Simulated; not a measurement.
**Structure optimisation: chromium, hcp**

All numbers below come from an electronic-structure code, DFT, r2SCAN, plane waves (500 eV) with PAW, scalar-relativistic. (PAW data from PBE, frozen cores regenerated.)

k-point mesh 14×14×8, Fermi-Dirac smearing 0.05 eV, starting moments 1.50 ×2 μB. Cell and atoms relax.

Starting structure:

```yaml
crystal:
  lattice:
    - [2.569259227, 0.0, 0.0]
    - [-1.2846296135, 2.2250437595, 0.0]
    - [0.0, 0.0, 4.1956003177]
  atoms:
    - { symbol: Cr, position: [0.3333333333, 0.6666666667, 0.25], spin: 1.5 }
    - { symbol: Cr, position: [0.6666666667, 0.3333333333, 0.75], spin: 1.5 }
hamiltonian:
  xc: r2scan
  pseudopotentials:
    kind: paw
    paw:
      Cr: "pseudopotentials/Cr.paw"
basis:
  ecutwfc: 500
  fft_grid_basis: typed
kpoints:
  mp_grid: { grid: [14, 14, 8], shift: [0, 0, 0] }
magnetization:
  spin_polarized: true
scf:
  occupations: { method: fermi_dirac, width: 0.05 }
relax:
  max_steps: 60
  f_tol: 0.01
  cell: {}
output:
  write_density: true
  write_potential: true
  elf: true
  volumetric_format: npy
```

Question: The pressure at the start is -1.2 GPa. By how much does the volume change?

Answer: From 11.99 to 11.69 Å³ per atom, -2.6 %. The final cell has a = 2.457 Å, c = 4.472 Å (c/a = 1.820).

Question: How much energy does the relaxation gain?

Answer: 53.2 meV per atom.

Question: Which magnetic state does it end in?

Answer: non-magnetic.

The r2SCAN relaxation behind this (2 atoms in its input) took 3.9 min on one thread of Intel Xeon Platinum 8259CL (Skylake/Cascade Lake). Command: `dft run input.yaml --threads 1 --pin off --max-ram 3584MiB --backend cpu --events-out ev --progress --plain --runs-dir out`. The host was shared, so the time is rough. The program was a development build.
